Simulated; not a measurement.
Level of theory: DFT PBE, scalar-relativistic, plane waves, PAW, and for the lanthanide a 4f-in-core norm-conserving potential. Settings: cutoff 690 eV, Γ-centred meshes spaced at most about 0.3 Å⁻¹, and about 0.25 Å⁻¹ or finer for metals (2π included), Gaussian smearing. No spin polarisation.

Each guess is relaxed in cell and atoms at zero pressure, on a coarse mesh first where it starts far from rest and then on a converged one. The steps can't lower the symmetry of the start, but it can rise. Energies are static (0 K, no zero-point motion).

Two unrelaxed guesses for HoGeF₄:

Guess 1.

```cif
data_structure
_symmetry_space_group_name_H-M 'F-43m'
_symmetry_Int_Tables_number 216
_cell_length_a 7.4407
_cell_length_b 7.4407
_cell_length_c 7.4407
_cell_angle_alpha 90.000
_cell_angle_beta 90.000
_cell_angle_gamma 90.000
_cell_volume 411.94
loop_
_atom_site_label
_atom_site_type_symbol
_atom_site_symmetry_multiplicity
_atom_site_Wyckoff_symbol
_atom_site_fract_x
_atom_site_fract_y
_atom_site_fract_z
_atom_site_occupancy
Ho1 Ho 4 a 0.00000 0.00000 0.00000 1
Ge1 Ge 4 c 0.25000 0.25000 0.25000 1
F1 F 16 e 0.87509 0.37509 0.12491 1
```

Guess 2.

```cif
data_structure
_symmetry_space_group_name_H-M 'P4/mmm'
_symmetry_Int_Tables_number 123
_cell_length_a 3.8122
_cell_length_b 3.8122
_cell_length_c 6.5109
_cell_angle_alpha 90.000
_cell_angle_beta 90.000
_cell_angle_gamma 90.000
_cell_volume 94.62
loop_
_atom_site_label
_atom_site_type_symbol
_atom_site_symmetry_multiplicity
_atom_site_Wyckoff_symbol
_atom_site_fract_x
_atom_site_fract_y
_atom_site_fract_z
_atom_site_occupancy
Ho1 Ho 1 b 0.00000 0.00000 0.50000 1
Ge1 Ge 1 a 0.00000 0.00000 0.00000 1
F1 F 2 h 0.50000 0.50000 0.83478 1
F2 F 2 g 0.00000 0.00000 0.78347 1
```

Question: Do they relax into the same structure? If not, which is lower?

Answer: No. Guess 2 ends lower, by 0.40 eV/atom. Guess 1: F-43m at 17.2 Å³/atom → F-43m at 12.8 Å³/atom; Guess 2: P4/mmm at 15.8 Å³/atom → P4/mmm at 17.1 Å³/atom. Counting F atoms around Ge and Ho (those within 1.25 times the shortest such distance or 1.15 times the sum of covalent radii, 1.27 where that leaves under three; a plus sign parts nearer from farther groups; the shortest distance is added where it exceeds 1.18 times the sum of covalent radii), the end of guess 1 has Ho 12, Ge 12 from 2.8 Å and the end of guess 2 has Ho 2, Ge 2+8 from 2.4 Å. End of guess 1. Conventional cell: a = 6.739 Å. Around Ho lie 12 F at 2.79 Å and 4 Ge at 2.92 Å; Ge is surrounded by 12 F at 2.79 Å and 4 Ho at 2.92 Å; F is surrounded by 6 F at 2.37–2.39 Å, 3 Ho at 2.79 Å and 3 Ge at 2.79 Å. End of guess 2. Conventional cell: a = 3.438 Å, c = 8.689 Å. Ho is surrounded by 2 F at 1.99 Å; Ge has 2 F at 2.36 Å and 8 F at 2.69 Å; around F on its first site lie 1 F at 2.32 Å, 4 Ge at 2.69 Å and 4 F at 2.71 Å (long against the sum of covalent radii); 1 more site not described.

Ends held by symmetry can be saddle points. Neither end is the lowest form computed: that has space group Cmmm (No. 65) and lies 1.00 eV/atom below the better end. In P4/mmm, F-43m an odd number of valence electrons (the lanthanide is held trivalent, its 4f shell in the core) allows no gap without spin; another valence of the lanthanide, a larger cell or a magnetic state could open one. A magnetic state wasn't ruled out in cells without spin, among them P4/mmm, F-43m. Some types were kept out of the candidates beforehand, so the set may lack a known form.

The lanthanide is trivalent by construction, without f bands, f moments or other valences.
